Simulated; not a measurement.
# Cd2SeS: the cost of one run

The runs shown are made with an electronic-structure code. PAW datasets, plane waves, zero pressure. No spin polarisation and no zero-point or thermal motion; the cell was built from a prototype and may be hypothetical.

**1. The cell**

This is the cell as the run starts from it, not yet at rest; its lengths are not the crystal's.

It is tetragonal, P-4m2 (No. 115); conventional cell a = 4.060 Å, c = 5.742 Å, 23.66 Å³ an atom. Near S stand 4 Cd at 2.49 Å; near Cd stand 2 S at 2.49 Å and 2 Se at 2.49 Å; near Se stand 4 Cd at 2.49 Å.

As a file:

```cif
data_structure
_symmetry_space_group_name_H-M 'P-4m2'
_symmetry_Int_Tables_number 115
_cell_length_a 4.0600
_cell_length_b 4.0600
_cell_length_c 5.7417
_cell_angle_alpha 90.000
_cell_angle_beta 90.000
_cell_angle_gamma 90.000
_cell_volume 94.65
loop_
_atom_site_label
_atom_site_type_symbol
_atom_site_symmetry_multiplicity
_atom_site_Wyckoff_symbol
_atom_site_fract_x
_atom_site_fract_y
_atom_site_fract_z
_atom_site_occupancy
S1 S 1 a 0.00000 0.00000 0.00000 1
Cd1 Cd 2 g 0.00000 0.50000 0.75000 1
Se1 Se 1 c 0.50000 0.50000 0.50000 1
```

**2. Relaxation with PBE**

input.yaml reads:

```yaml
crystal:
  lattice:
    - [4.0600292487, 0.0, 0.0]
    - [0.0, 4.0600292487, 0.0]
    - [0.0, 0.0, 5.7417484271]
  atoms:
    - { symbol: S, position: [0.0, 0.0, 0.0] }
    - { symbol: Cd, position: [0.0, 0.5, 0.75] }
    - { symbol: Se, position: [0.5, 0.5, 0.5] }
    - { symbol: Cd, position: [0.5, 0.0, 0.25] }
kpoints:
  mp_grid: { grid: [6, 6, 4] }
hamiltonian:
  xc: pbe
scf:
  occupations: { method: fermi_dirac, width: 0.02 }
relax:
  f_tol: 0.005
  cell: {}
```

Started as:

```
$ dft run input.yaml --threads 2 --pin off --max-ram 2211MiB --backend cpu --events-out ev --progress --plain --runs-dir out
```

**Question.** How long does this run take on 2 threads of Arm Neoverse V1, shared host, and how much memory does it need?

About 24 s, with a peak of 0.42 GiB.
